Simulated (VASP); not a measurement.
# PbO: molecular dynamics at constant energy

PbO, P4/nmm (no. 129), 8 atoms in the cell. PBE, molecular dynamics; PAW potentials Pb, O (PBE set).

Ensemble: NVE; Starting temperature (K): 1000.

## Input

INCAR:
```
ALGO = Normal ; ANDERSEN_PROB = 0.0
EDIFF = 1E-6 ; ENCUT = 400
GGA = PE ; IBRION = 0
ISIF = 2 ; ISMEAR = 0
ISYM = 0 ; KPAR = 2
LASPH = True ; LCHARG = False
LREAL = Auto ; LWAVE = False
MDALGO = 1 ; NELM = 60
NELMIN = 4 ; NSW = 60
POTIM = 1.0 ; PREC = Normal
RANDOM_SEED = 978260 0 0 ; SIGMA = 0.05
TEBEG = 1000
```

KPOINTS:
```
k-points
0
Gamma
  3 3 1
```

POSCAR:
```
PbO
1.0
    3.9900000000      0.0000000000      0.0000000000
    0.0000000000      3.9900000000      0.0000000000
    0.0000000000      0.0000000000     10.0200000000
Pb O
4 4
Direct
    0.5000000000      0.0000000000      0.3800000000
    0.5000000000      0.0000000000      0.8800000000
    0.0000000000      0.5000000000      0.1200000000
    0.0000000000      0.5000000000      0.6200000000
    0.5000000000      0.5000000000      0.0000000000
    0.5000000000      0.5000000000      0.5000000000
    0.0000000000      0.0000000000      0.0000000000
    0.0000000000      0.0000000000      0.5000000000
```

Commands:
```
cat potpaw_PBE.64/Pb/POTCAR potpaw_PBE.64/O/POTCAR > POTCAR
mpirun -np 2 vasp_std > vasp.out
```

## Result

- Rise of the mean potential energy above the start (meV/atom): 53.9
- Mean temperature (K): 524
- Standard error of the mean temperature (K): 88.8
- Electronic steps per ionic step after the first: 4.2

Course of the run:

| Time (fs) | Temperature (K) | Potential energy less the first (meV/atom) |
|---|---|---|
| 1 | 1000 | 0.0 |
| 6 | 919 | 9.2 |
| 10 | 765 | 26.6 |
| 15 | 549 | 51.1 |
| 19 | 425 | 65.2 |
| 24 | 371 | 71.2 |
| 28 | 393 | 68.7 |
| 33 | 443 | 63.0 |
| 37 | 464 | 60.7 |
| 42 | 454 | 61.8 |
| 46 | 433 | 64.2 |
| 51 | 413 | 66.5 |
| 55 | 409 | 67.0 |
| 60 | 413 | 66.4 |

The mean temperature lies below the starting 1000 K, since the atoms start on their sites and part of their kinetic energy turns into potential energy.

REPORT:
```
MDALGO =   1
         ANDERSEN_PROB =  0.00000000
               SCALING =       0
                 CNEXP =     9.000   14.000
           RANDOM_SEED =            978260                0                0

   original number of atomic DOF:         21
   number of independent constraints:      0
   number of active DOF:                  21

========================================
         MD step No.       1
========================================

  Atomic velocities initialized by STEP_tb

  >Energies
                    E_tot             E_pot             E_kin               EPS                ES
   e_b>   -0.42488164E+02   -0.43392890E+02    0.90472611E+00    0.00000000E+00    0.00000000E+00

  >Temperature
               T_sim     T_inst
   tmprt>   1000.000    999.890

  >Thermostat, num. of collisions:                0

           RANDOM_SEED =            978260               96                0

[... steps left out ...]

========================================
         MD step No.      60
========================================

  >Energies
                    E_tot             E_pot             E_kin               EPS                ES
   e_b>   -0.42487501E+02   -0.42861605E+02    0.37410414E+00    0.00000000E+00    0.00000000E+00

  >Temperature
               T_sim     T_inst
   tmprt>   1000.000    413.454

  >Thermostat, num. of collisions:                0

           RANDOM_SEED =            978260             2928                0
```

OSZICAR:
```
N       E                     dE             d eps       ncg     rms          rms(c)
DAV:   1     0.257746624798E+03    0.25775E+03   -0.14347E+04   250   0.109E+03
DAV:   2    -0.185079719805E+02   -0.27625E+03   -0.26885E+03   330   0.247E+02
DAV:   3    -0.521099348302E+02   -0.33602E+02   -0.33387E+02   305   0.987E+01
DAV:   4    -0.527861463470E+02   -0.67621E+00   -0.67490E+00   316   0.145E+01
DAV:   5    -0.527975956965E+02   -0.11449E-01   -0.11446E-01   321   0.170E+00    0.330E+01
DAV:   6    -0.436335625146E+02    0.91640E+01   -0.67779E+01   255   0.468E+01    0.161E+01
DAV:   7    -0.434483521443E+02    0.18521E+00   -0.79564E+00   257   0.158E+01    0.837E+00
DAV:   8    -0.434270687056E+02    0.21283E-01   -0.65796E-01   280   0.484E+00    0.313E+00
DAV:   9    -0.433909843877E+02    0.36084E-01   -0.23395E-01   312   0.247E+00    0.600E-01
DAV:  10    -0.433937461745E+02   -0.27618E-02   -0.41823E-02   289   0.111E+00    0.721E-01
DAV:  11    -0.433927777381E+02    0.96844E-03   -0.63822E-03   296   0.446E-01    0.115E-01
DAV:  12    -0.433929029429E+02   -0.12520E-03   -0.18878E-03   332   0.207E-01    0.634E-02
[... left out ...]
     58 T=   411. E= -.42487498E+02 F= -.42859277E+02 E0= -.42859277E+02  EK= 0.37178E+00 SP= 0.00E+00 SK= 0.00E+00
     59 T=   412. E= -.42487496E+02 F= -.42860395E+02 E0= -.42860395E+02  EK= 0.37290E+00 SP= 0.00E+00 SK= 0.00E+00
[... last step whole ...]
       N       E                     dE             d eps       ncg     rms          rms(c)
DAV:   1    -0.428615980386E+02   -0.12030E-02   -0.51704E-03   249   0.163E+00    0.375E-03
DAV:   2    -0.428616049329E+02   -0.68943E-05   -0.80269E-05   251   0.724E-02    0.512E-03
DAV:   3    -0.428616047999E+02    0.13296E-06   -0.39958E-07   181   0.432E-03    0.400E-03
DAV:   4    -0.428616046477E+02    0.15224E-06   -0.36866E-07   125   0.446E-03
     60 T=   413. E= -.42487501E+02 F= -.42861605E+02 E0= -.42861605E+02  EK= 0.37410E+00 SP= 0.00E+00 SK= 0.00E+00
```

Limits: 60 fs of 8 atoms are too short for converged averages; the cell is only 4.0 Å across, so each atom moves in step with near copies of itself.

VASP 6.6.1 took 157 s on 2 cores (Intel Xeon Platinum 8488C (Sapphire Rapids)), a shared host.
